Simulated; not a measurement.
# From a trial cell to the properties of WC-type LuAs

Level of theory: DFT, PBE, scalar-relativistic, no spin polarisation; plane waves to 420 eV with PAW datasets, 10×10×10 k-mesh, Gaussian smearing of 0.05 eV. The datasets are the program's generated set soft_2.

This is a trial structure: such lanthanide and actinide compounds mostly take the rock-salt structure.

The start:

```cif
data_structure
_symmetry_space_group_name_H-M 'P 1'
_symmetry_Int_Tables_number 1
_cell_length_a 3.8244
_cell_length_b 3.8244
_cell_length_c 3.7324
_cell_angle_alpha 90.000
_cell_angle_beta 90.000
_cell_angle_gamma 120.000
_cell_volume 47.28
loop_
_atom_site_label
_atom_site_type_symbol
_atom_site_fract_x
_atom_site_fract_y
_atom_site_fract_z
_atom_site_occupancy
Lu1 Lu 0.00000 0.00000 0.00000 1
As1 As 0.66667 0.33333 0.50000 1
```

The steps in volume:

```csv
run,level,k-mesh,kind,V (Å³/atom),P (GPa),E − E(final) (meV/atom),gap on the mesh (eV)
1,PBE,10×10×10,cell and atoms relaxed,24.05,0.0,0.0,metal
```

The cell is relaxed to zero pressure at this level.

The final structure (symmetry read at 0.01 Å). The structure is hexagonal, space group P-6m2 (No. 187). The conventional cell has a = 3.936 Å, b = 3.936 Å, c = 3.585 Å, α = 90.00°, β = 90.00°, γ = 120.00°. Lu (site symmetry -6m2) has 6 As at 2.89 Å as nearest neighbours. Around As (site symmetry -6m2) lie 6 Lu at 2.89 Å. (Neighbours are counted to 15 % beyond the shortest distance.)

- At the final geometry the gap, band path included, is zero (metallic).
- The equation of state gives B0 = 73 GPa and B0′ = 4.0.
- Against the elements' standard states, run alike and uncorrected, the formation energy is -1.12 eV/atom.
- The runs in the table took roughly 1.2 core-minutes.

**Why it comes out so.**

Formal charges Lu³⁺, As³⁻ balance and leave closed shells on every ion, yet the run finds no gap: the anions' valence bands overlap the cations' empty bands by 0.2 eV on the mesh. Semilocal functionals make gaps too small, by up to about 1 eV in such compounds, so the real crystal may have a narrow gap or be a semimetal.

Bader charges against formal ones: Lu +1.63 (+3), As −1.63 (−3). The cations give up 54 % of the formal charge; Bader charges stay under formal ones because the anions' density reaches into the cations' basins, the more so the higher the formal charge and the softer the anion.

Spin–orbit coupling, which matters for such heavy elements, is left out.

Hardware for the timed run behind this: 2 threads of Arm Neoverse V2. The host was shared, and the program was a development build.
